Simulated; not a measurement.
Method: DFT PBE, scalar-relativistic, plane waves, PAW. Settings: cutoff 420 eV, Γ-centred meshes spaced at most about 0.3 Å⁻¹, and about 0.25 Å⁻¹ or finer for metals (2π included), Gaussian smearing. No spin polarisation in the final relaxations.

Temperature and zero-point effects are left out.

Compare these two cells of In3GeO2, each relaxed at this level.

A.

Space group P4mm (No. 99). a = 4.326 Å, b = 4.326 Å, c = 9.908 Å, α = 90.00°, β = 90.00°, γ = 90.00°
```csv
atom,site,symmetry,x,y,z
In,2c,2mm.,0.5000,0.0000,0.8642
In,1a,4mm,0.0000,0.0000,0.2405
Ge,1a,4mm,0.0000,0.0000,0.6394
O,1a,4mm,0.0000,0.0000,0.4661
O,1a,4mm,0.0000,0.0000,0.9723
```

B.

Space group P-6m2 (No. 187). a = 4.659 Å, b = 4.659 Å, c = 6.258 Å, α = 90.00°, β = 90.00°, γ = 120.00°
```json
{"atom": "In", "site": "1b", "symmetry": "-6m2", "x": "0.0000", "y": "0.0000", "z": "0.5000"}
{"atom": "In", "site": "1e", "symmetry": "-6m2", "x": "0.6667", "y": "0.3333", "z": "0.0000"}
{"atom": "In", "site": "1f", "symmetry": "-6m2", "x": "0.6667", "y": "0.3333", "z": "0.5000"}
{"atom": "Ge", "site": "1a", "symmetry": "-6m2", "x": "0.0000", "y": "0.0000", "z": "0.0000"}
{"atom": "O", "site": "2h", "symmetry": "3m.", "x": "0.3333", "y": "0.6667", "z": "0.2464"}
```

Problem. Which would you expect to be lower, and how large is the difference?

Solution. A is lower, by 0.72 eV/atom. A has space group P4mm (No. 99), 30.9 Å³/atom and no gap on its mesh; B has space group P-6m2 (No. 187), 19.6 Å³/atom and no gap. The shortest distance is 1.72 Å (Ge–O) in A and 2.69 Å (In–Ge and In–In) in B. The lower one is the more open, so pressure narrows the difference. In A, In on a site of symmetry 2mm has 2 O at 2.41 Å, 4 In at 3.06 Å and 2 Ge at 3.10 Å; Ge has 1 O at 1.72 Å and 4 In at 3.10 Å; around O on its first site lie 1 Ge at 1.72 Å and 1 In at 2.24 Å; 2 more sites not described. In B, In on its first site has 3 In at 2.69 Å, 6 O at 3.12 Å and 2 Ge at 3.13 Å; Ge is surrounded by 3 In at 2.69 Å, 6 O at 3.10 Å and 2 In at 3.13 Å; O is surrounded by 2 O at 3.08–3.17 Å, 3 Ge at 3.10 Å and 9 In at 3.10–3.12 Å (long contacts); 2 more sites not described. Both come from invented guesses. A third cell relaxed alike, in Cmmm, lies 249 meV/atom below the lower of the two.

In P4mm, P-6m2 an odd number of electrons in the primitive cell allows no gap without spin; a larger cell or a magnetic state could open one. A magnetic state wasn't ruled out in cells without spin, among them P-6m2. Cells relaxed within their symmetry can be saddle points.

Cost: 3 of the runs behind this (PBE cell relaxation; inputs of 6 atoms) needed 2.8 to 6.7 min of wall time each, on one thread of Arm Neoverse V1. Launch command: `dft run input.yaml --threads 1 --pin off --max-ram 2560MiB --backend cpu --events-out ev --progress --plain --runs-dir out`. The hosts were shared, and the program was a development build.
